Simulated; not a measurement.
**Density of states of K2Se**

```cif
data_structure
_symmetry_space_group_name_H-M 'Fm-3m'
_symmetry_Int_Tables_number 225
_cell_length_a 7.7398
_cell_length_b 7.7398
_cell_length_c 7.7398
_cell_angle_alpha 90.000
_cell_angle_beta 90.000
_cell_angle_gamma 90.000
_cell_volume 463.64
loop_
_atom_site_label
_atom_site_type_symbol
_atom_site_symmetry_multiplicity
_atom_site_Wyckoff_symbol
_atom_site_fract_x
_atom_site_fract_y
_atom_site_fract_z
_atom_site_occupancy
Se1 Se 4 a 0.00000 0.00000 0.00000 1
K1 K 8 c 0.25000 0.75000 0.75000 1
```

The runs use the primitive cell with vectors (0.000, 3.870, 3.870), (3.870, 0.000, 3.870), (3.870, 3.870, 0.000) Å, to which the k mesh refers.

Symmetry: Fm-3m, No. 225, cubic system. The conventional cell has a = 7.740 Å, b = 7.740 Å, c = 7.740 Å, α = 90.00°, β = 90.00°, γ = 90.00°. Around Se (site symmetry m-3m) lie 8 K at 3.35 Å. Around K (site symmetry -43m) lie 4 Se at 3.35 Å.

The cell was built from the fluorite type and relaxed in the same program, and has space group Fm-3m; it needn't be a known or the stable phase.

All numbers below come from DFT, PBE, all-electron LAPW, scalar-relativistic.

Numerical set-up: a Γ-centred 9×9×9 k mesh, Fermi–Dirac smearing of 0.03 eV, basis error target 1 meV/atom, no spin polarisation.

States per eV and cell, averaged over 0.4 eV, from -9.9 to 5.1 eV, with energies (bin centres) from the valence-band top; empty bins are left out. The partial columns, the largest 4 alone, are projections on Löwdin-orthogonalised atomic shells (those that the program's projection atoms carry: the occupied ones and, for some elements, an empty d or f shell; other empty shells have no column), summed over atoms of an element. Weights on diffuse s and p shells depend on that basis and aren't pure angular character.

```tsv
E (eV)	total	Se 4p	K 4s	Se 4s	K 3p
-9.8	4.88	0.00	0.28	4.42	0.16
-0.6	4.84	3.77	0.92	0.03	0.03
-0.2	10.16	9.55	0.27	0.00	0.08
2.2	0.04	0.00	0.03	0.01	0.00
2.6	0.15	0.02	0.10	0.02	0.00
3.0	0.27	0.04	0.18	0.03	0.00
3.4	1.28	0.11	0.41	0.05	0.01
3.8	2.77	0.24	0.88	0.07	0.01
4.2	0.49	0.05	0.23	0.01	0.00
4.6	0.37	0.01	0.23	0.01	0.00
5.0	4.17	0.16	1.84	0.07	0.01
```

**Question.** Which of the resolved shells contributes most in the top eV of the valence band?

**Answer.** Se 4p, with 89 % of all states there; K 4s follows with 8 %.

The run behind this (3 atoms in its input) took 13 s of wall time on one thread (processor not recorded). The program was a development build.
